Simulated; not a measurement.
Molecular dynamics on a 1×1×1 supercell (4 atoms) of PbTe (wurtzite), relaxed with r2SCAN. Forces come from PBEsol in a plane-wave code: a Langevin thermostat at fixed volume, 600 K, steps of 2 fs. Computed, non-magnetic; the trajectory is short and the cell small, so nothing here is a converged average. The structure comes from a prototype and may be hypothetical.

```yaml
crystal:
  lattice:
    - [5.4984073687, 0.0, 0.0]
    - [-2.7492036843, 4.7617604616, 0.0]
    - [0.0, 0.0, 6.5753564186]
  atoms:
    - { symbol: Pb, position: [0.3333333333, 0.6666666667, -0.0620410159] }
    - { symbol: Pb, position: [0.6666666667, 0.3333333333, 0.4379589841] }
    - { symbol: Te, position: [0.3333333333, 0.6666666667, 0.4370410159] }
    - { symbol: Te, position: [0.6666666667, 0.3333333333, 0.9370410159] }
kpoints:
  mp_grid: { grid: [6, 6, 2] }
hamiltonian:
  xc: pbesol
scf:
  occupations: { method: fermi_dirac, width: 0.052 }
md:
  ensemble: nvt_langevin
  temperature: 600
  timestep: 2.0
  n_steps: 40
  initial_velocities: maxwell_boltzmann
  seed: 7670
```

Run as `dft run input.yaml --threads 4 --pin off --max-ram 3686MiB --backend cpu --events-out ev --progress --plain --runs-dir out`.

Q: What wall time did it need on 4 threads of Arm Neoverse V2, on a shared host, and how much host memory at the peak?

A: About 2 min, with a peak of 0.67 GiB.

```csv
step,t (fs),T (K),free energy F from step 0 (meV/atom),kinetic energy (meV/atom),largest force (eV/Å)
0,0,450,0.0,58.2,0.00
1,2,488,0.0,63.1,0.03
2,4,469,0.2,60.6,0.05
3,6,494,0.4,63.9,0.08
4,8,445,0.6,57.5,0.11
5,10,463,1.0,59.9,0.14
6,12,454,1.3,58.7,0.17
7,14,490,1.8,63.3,0.19
8,16,515,2.4,66.6,0.23
9,18,597,3.1,77.2,0.26
10,20,532,3.9,68.8,0.29
11,22,426,4.6,55.1,0.32
12,24,495,5.4,63.9,0.34
13,26,513,6.3,66.4,0.38
14,28,542,7.3,70.1,0.41
15,30,418,8.4,54.0,0.44
16,32,410,9.4,53.0,0.47
17,34,395,10.5,51.0,0.50
18,36,366,11.4,47.4,0.52
19,38,344,12.4,44.5,0.54
20,40,341,13.4,44.0,0.57
21,42,362,14.3,46.8,0.59
22,44,258,15.0,33.3,0.60
23,46,319,15.4,41.2,0.61
24,48,280,15.9,36.2,0.62
25,50,239,16.2,30.9,0.62
26,52,298,16.6,38.6,0.63
27,54,321,17.1,41.5,0.63
28,56,261,17.6,33.8,0.64
29,58,294,18.0,38.0,0.64
30,60,291,18.1,37.6,0.64
31,62,441,18.1,57.0,0.64
32,64,429,17.9,55.5,0.63
33,66,543,17.7,70.2,0.63
34,68,513,17.6,66.3,0.62
35,70,585,17.4,75.7,0.61
36,72,689,17.3,89.0,0.60
37,74,654,17.3,84.5,0.60
38,76,624,17.3,80.7,0.59
39,78,671,17.5,86.7,0.58
40,80,675,17.8,87.3,0.58
```

The temperature starts at 450 K, is lowest at step 25 (239 K, 50 fs) and ends at 675 K. The atoms start on their lattice sites with kinetic energy alone, so much of it first passes into potential energy. The first value is 3/4 of the setting, since velocities are drawn without the motion of the centre of mass and T is counted over all atoms. By the last step the atoms have moved 0.15 Å in the root mean square, the drift of the whole cell taken out, 0.21 Å at most.

Positions (Å) and forces (eV/Å) at step 40:
```
Pb  -0.083   3.135  -0.604     0.156  -0.157   0.205
Pb   2.717   1.557   2.935     0.499  -0.279  -0.097
Te   0.144   3.047   2.914    -0.454   0.280  -0.085
Te   2.724   1.485   6.247    -0.201   0.156  -0.023
```
